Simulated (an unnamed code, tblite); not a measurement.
# Na2BrF with GFN2-xTB from a Python script

These are simulated results from tblite 0.8.0, not measurements. The cell was built from a prototype and was relaxed with r2SCAN in plane waves (unnamed code). It may be hypothetical. All runs are without spin polarisation.

Space group R-3m (No. 166), trigonal; a = 3.760 Å, c = 18.385 Å in the conventional setting, 18.76 Å³ an atom. Around F lie 6 Na at 2.49 Å; around Br lie 6 Na at 2.85 Å; around Na lie 3 F at 2.49 Å and 3 Br at 2.85 Å.

tblite solves periodic systems at the zone centre alone, so the script builds a cluster of 3×3×1 conventional cells (108 atoms), which folds in a coarse mesh of k points.

Input script:

```python
import json
from ase import Atoms
from ase.build import make_supercell
from ase.units import Bohr, GPa, Hartree
from tblite.interface import Calculator

atoms = Atoms(['F', 'Br', 'Na', 'Na'],
              cell=[[1.87996925, 1.08540075, 6.12841697], [-1.87996925, 1.08540075, 6.12841697], [0.0, -2.17080151, 6.12841697]],
              scaled_positions=[[1.0, 0.0, 0.0], [0.5, 0.5, 0.5], [0.267336768, 0.267336768, 0.267336768], [0.732663232, 0.732663232, 0.732663232]],
              pbc=True)
cluster = make_supercell(atoms, [[3, -3, 0], [0, 3, -3], [1, 1, 1]])
calc = Calculator('GFN2-xTB', cluster.numbers, cluster.positions / Bohr, lattice=cluster.cell[:] / Bohr, periodic=cluster.pbc)
calc.set('temperature', 0.02 / Hartree)
calc.set('max-iter', 150)
res = calc.singlepoint()
levels = res.get('orbital-energies') * Hartree
nv = round(res.get('orbital-occupations').sum() / 2)
cells = len(cluster) // len(atoms)
out = {'energy_per_cell': res.get('energy') * Hartree / cells, 'homo': levels[nv - 1], 'lumo': levels[nv],
       'stress': (-res.get('virial') * Hartree / cluster.get_volume() / GPa).tolist(), 'charges': res.get('charges')[:len(atoms)].tolist(), 'electrons': 2 * nv / cells}
json.dump(out, open('results.json', 'w'))
for key, value in out.items():
    print(key, value)
```

Command: `python run.py`.

The log:

```
------------------------------------------------------------
  cycle        total energy    energy error   density error
------------------------------------------------------------
      1     -248.6441223378  -2.4886475E+02   4.5401522E-01
      2     -252.1691078111  -3.5249855E+00   4.8075752E-01
      3     -253.1156825918  -9.4657478E-01   3.2133511E-01
      4     -253.9230059545  -8.0732336E-01   9.5265798E-02
      5     -253.7046861546   2.1831980E-01   1.4363218E-01
      6     -254.1700939989  -4.6540784E-01   2.6783770E-02
      7     -254.1621909056   7.9030933E-03   3.9035384E-02
      8     -254.1780632869  -1.5872381E-02   1.7210919E-02
      9     -254.1780692063  -5.9194084E-06   7.2077583E-03
     10     -254.1781528978  -8.3691524E-05   4.0534318E-03
     11     -254.1782009670  -4.8069188E-05   8.4022986E-04
     12     -254.1782177626  -1.6795539E-05   7.7189976E-04
     13     -254.1782208979  -3.1353251E-06   4.6782819E-05
     14     -254.1782208839   1.3949631E-08   8.5012993E-05
     15     -254.1782208934  -9.4988195E-09   2.2811191E-05
     16     -254.1782208997  -6.3067489E-09   1.6672103E-05
------------------------------------------------------------

energy_per_cell -256.1682106625737
homo -13.060890073545773
lumo -10.99333031359801
stress [[10.111885779190455, -0.0008096078794306122, -4.096435547960735e-06], [-0.0008096078794306062, 10.110950907294384, 1.8433035038111297e-06], [-4.096435547952986e-06, 1.8433035037258862e-06, 7.479982272062479]]
charges [-0.6285500731432034, -0.5960740023603379, 0.6123205069941795, 0.6123209795586783]
electrons 16.0
```

The cycle table is in hartree for the whole cluster, and the lines after it are in eV (the energy for one cell). The printed stress is in GPa and positive in compression, and the pressure is its mean diagonal.

GFN2-xTB gives a gap of 2.07 eV. On the same cell, plane-wave PBE (unnamed code, 8×8×8 k points and the special points) gives a gap of 3.16 eV and r2SCAN a gap of 3.80 eV; on shared hosts these took about 2.5 and 6 core-seconds on the 4-atom cell. Semilocal gaps usually lie below measured ones. xTB was fitted to molecules, so gaps, charges and pressures of solids can be far off, and the gap also depends on the size of the cluster.

The same script was run on cells scaled at fixed shape and fractional coordinates:

```csv
volume (Å³/atom),energy (meV/atom),"pressure (GPa, positive in compression)",gap (eV)
16.51,164.1,14.61,2.30
17.63,72.6,11.55,2.19
18.76,0.0,9.23,2.07
19.88,-58.3,7.41,1.91
21.01,-105.0,5.95,1.77
```

The minimum lies beyond the largest of these volumes.

xTB was fitted mostly to molecules, and a small cluster samples few k points, so gaps, pressures and kinks along a curve can be far from a solid's.

The runs are scalar-relativistic, without spin-orbit coupling.
